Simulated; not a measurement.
The calculation used an electronic-structure code, DFT PBE, scalar-relativistic, plane waves, PAW. Cutoff 420 eV, Γ-centred meshes of about 0.25 Å⁻¹ or finer for metals and 0.3 Å⁻¹ for insulators (2π included), Gaussian smearing. No spin polarisation.

These are static total energies at zero pressure.

Compare these two cells of Zr2Si4GePd, each relaxed at this level.

A. Space group P4/mmm (No. 123), tetragonal, a = 4.887 Å, c = 5.615 Å. Zr on its first site has 2 Ge at 2.81 Å, 8 Si at 2.91 Å and 4 Zr at 3.46 Å; Zr on its second site has 2 Pd at 2.81 Å, 8 Si at 2.91 Å and 4 Zr at 3.46 Å; Si has 1 Si at 2.46 Å, 2 Ge at 2.73 Å, 2 Pd at 2.73 Å and 4 Zr at 2.91 Å; around Ge lie 8 Si at 2.73 Å, 2 Zr at 2.81 Å and 4 Pd at 3.46 Å; Pd is surrounded by 8 Si at 2.73 Å, 2 Zr at 2.81 Å and 4 Ge at 3.46 Å.

B. Space group P4/mmm (No. 123), tetragonal, a = 3.881 Å, c = 8.815 Å. Around Zr on its first site lie 4 Ge at 2.74 Å and 8 Si at 3.01 Å; Zr on its second site is surrounded by 4 Pd at 2.74 Å and 8 Si at 2.87 Å; Si has 4 Si at 2.74 Å, 2 Pd at 2.87 Å, 4 Zr at 2.87–3.01 Å and 2 Ge at 3.01 Å; Ge has 4 Zr at 2.74 Å and 8 Si at 3.01 Å; Pd has 4 Zr at 2.74 Å and 8 Si at 2.87 Å.

**Question.** Which would you expect to be lower, and how large is the difference?

**Answer.** B is lower, by 37 meV/atom. A has space group P4/mmm (No. 123), 16.8 Å³/atom and no gap on its mesh; B has space group P4/mmm (No. 123), 16.6 Å³/atom and no gap. Counting Pd, Si or Zr atoms around Ge (for each partner element, those within 1.25 times its shortest distance or 1.15 times the sum of covalent radii, where it is the nearest in units of that sum or under 1.3; a plus sign parts groups by distance over the sum of covalent radii), A has Ge 2+8 and B has Ge 4. A holds Si–Si pairs (shortest 2.46 Å); in B the shortest Si–Si distance is 2.74 Å, near bonding range too. Both come from trial cells of a structure search, whose lowest cell (Pmmn, 17.3 Å³/atom) lies 107 meV/atom below the lower of the two.

Trial moments fell under 0.15 μB along the way in P4/mmm; another start might hold them. Cells relaxed within their symmetry can be saddle points. Some types were kept out of the candidates beforehand, so the set may lack a known form.

Wall-clock times, where recorded: PBE single point (2 runs, 8 atoms), 13 to 19 s each on one thread; PBE cell relaxation (3 runs, 8 to 16 atoms), 49 s to 2 min each on 1 to 4 threads. They ran on Intel Xeon Platinum 8259CL (Skylake/Cascade Lake) or Intel Xeon Platinum 8488C (Sapphire Rapids). Launch command of the longest: `dft run input.yaml --threads 4 --pin off --max-ram 10240MiB --backend cpu --events-out ev --progress --plain --runs-dir out`. Each time covers all that its run computed. The hosts were shared with other jobs. The program was a development build.
